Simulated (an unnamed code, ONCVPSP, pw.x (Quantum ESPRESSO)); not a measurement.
P: does the ONCV potential hold in the solid?

ONCVPSP 4.0.1.1 (patched build) input, shortened (lines: element, Z, core and valence counts, functional; n l f; lmax; l rc ep ncon nbas qcut; lloc lpopt rc5 dvloc0; l nproj debl; icmod fcfact rcfact), PBE, scalar-relativistic:

```
  P 15.00    3    2        4      upf
    1    0    2.00
    2    0    2.00
    2    1    6.00
    3    0    2.00
    3    1    3.00
    2
    0    1.75    0.00    4    7    5.30
    1    1.40    0.00    4    9    5.70
    2    1.50    0.03    5    9    8.70
    4    1    1.40    0.00
    0    1    3.80
    1    1    2.90
    2    2    3.60
    3    2.50    1.60
```

Crystal test: fcc P in pw.x 7.5, no spin, 14³ k-points, Fermi–Dirac smearing 0.01 Ry, cutoffs 65/260 Ry. The lattice is a test structure that the element need not adopt, and mesh and smearing are coarse.

pw.x input:

```
&control
  calculation='scf', prefix='x', pseudo_dir='./', outdir='./tmp', tstress=.true., disk_io='low'
/
&system
  ibrav=0, nat=1, ntyp=1, ecutwfc=65, ecutrho=260, nbnd=9,
  occupations='smearing', smearing='fd', degauss=0.01
/
&electrons
  conv_thr=1e-09, mixing_beta=0.4, electron_maxstep=70
/
ATOMIC_SPECIES
P 1.0 P.UPF
CELL_PARAMETERS angstrom
  0.00000000 1.94724573 1.94724573
  1.94724573 0.00000000 1.94724573
  1.94724573 1.94724573 0.00000000
ATOMIC_POSITIONS crystal
P 0.0000 0.0000 0.0000
K_POINTS automatic
14 14 14 0 0 0
```

```bash
pw.x < P.scf.in > P.scf.out
```

Question: How does the run end?

Answer: It converges; the pressure is -1.79 GPa against -1.13 GPa from all-electron LAPW.  The log shows:

```
Message from routine setup:
     using ibrav=0 with symmetry is DISCOURAGED, use correct ibrav instead
     lattice parameter (alat)  =       5.2040  a.u.
     unit-cell volume          =      99.6527 (a.u.)^3
     number of electrons       =         5.00
     number of Kohn-Sham states=            9
     kinetic-energy cutoff     =      65.0000  Ry
     charge density cutoff     =     260.0000  Ry
     scf convergence threshold =      1.0E-09
     Exchange-correlation= PBE
     number of k points=   104  Fermi-Dirac smearing, width (Ry)=  0.0100
     iteration #  1     ecut=    65.00 Ry     beta= 0.40
     total energy              =     -13.97830784 Ry
     estimated scf accuracy    <       0.00205376 Ry
     iteration #  2     ecut=    65.00 Ry     beta= 0.40
     total energy              =     -13.97815102 Ry
     estimated scf accuracy    <       0.00053941 Ry
     iteration #  3     ecut=    65.00 Ry     beta= 0.40
     total energy              =     -13.97819892 Ry
     estimated scf accuracy    <       0.00000446 Ry
     iteration #  4     ecut=    65.00 Ry     beta= 0.40
     total energy              =     -13.97820003 Ry
     estimated scf accuracy    <          9.0E-09 Ry
     iteration #  5     ecut=    65.00 Ry     beta= 0.40
     total energy              =     -13.97820004 Ry
     estimated scf accuracy    <          1.1E-09 Ry
     iteration #  6     ecut=    65.00 Ry     beta= 0.40
     the Fermi energy is    10.9128 ev
!    total energy              =     -13.97820004 Ry
     estimated scf accuracy    <          2.4E-10 Ry
     smearing contrib. (-TS)   =      -0.00287971 Ry
     The total energy is F=E-TS. E is the sum of the following terms:
     one-electron contribution =       5.75759609 Ry
     hartree contribution      =       0.22834176 Ry
     xc contribution           =      -4.38666681 Ry
     ewald contribution        =     -15.57459138 Ry
     convergence has been achieved in   6 iterations
          total   stress  (Ry/bohr**3)                   (kbar)     P=      -17.91
```

One of the runs behind this, made with ONCVPSP, needed 3.3 s (wall time) on one thread of Arm Neoverse V1. The command was `oncvpsp.x < P.dat > P.out`. The host was shared with other jobs.
